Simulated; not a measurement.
The elements of this relaxed trial crystal are hidden behind letters.

```
lattice vectors (Å)
   5.1229    0.0000    0.0000
   0.0000    5.1229    0.0000
   0.0000    0.0000    5.1229
fractional positions
X 0.8152 0.8152 0.8152
X 0.6848 0.1848 0.3152
X 0.1848 0.3152 0.6848
X 0.3152 0.6848 0.1848
Z 0.1938 0.1938 0.1938
Z 0.3062 0.8062 0.6938
Z 0.8062 0.6938 0.3062
Z 0.6938 0.3062 0.8062
```

The calculation used DFT PBE, scalar-relativistic, plane waves, PAW. Plane waves to 420 eV, a 6×6×6 mesh through Γ for the 8-atom cell and 0.10 eV Gaussian smearing; no spin polarisation.

- Space group: P2_13 (No. 198)
- Conventional cell: a = 5.123 Å
- Volume per atom: 16.81 Å³
- Density: 13.23 g/cm³
- Formation energy: −0.30 eV/atom
- Gap on the 6×6×6 mesh of the 8-atom cell: 0 eV (a metal)

Energies are uncorrected and count from the elements' standard states at the same level.

Problem. X is a p-block element of period 4 and Z is a d-block element of period 6. Which elements are they?

Solution. X = Ge, Z = Pt, so the formula is GePt. Density times volume gives a mean mass of 13.23 × 16.81/1.6605 = 133.9 u per atom, and this set has 133.9 u. Around Ge lie 6 Pt at 2.59–2.68 Å, 6 Ge at 3.25 Å and 1 Pt at 3.36 Å; Pt is surrounded by 6 Ge at 2.59–2.68 Å, 6 Pt at 3.29 Å and 1 Ge at 3.36 Å. Other sets within the hints have nearly the same mass, so mass alone doesn't settle it; this one was computed.

Spin–orbit coupling, which can matter for Pt, is left out. Symmetry constrained the relaxation, so the result can be a saddle point. Another cell of the same search, in Pnma, lies 167 meV/atom lower, so this cell isn't the stable form at this level.

Time and hardware: 3 of the runs behind this (PBE cell relaxation; inputs of 8 atoms) needed 8.8 to 74 s of wall time each, on one thread of AMD EPYC 9R45 (Zen 5). Launch command: `dft run input.yaml --threads 1 --pin off --max-ram 2560MiB --backend cpu --events-out ev --progress --plain --runs-dir out`. The hosts were shared, and the program was a development build.
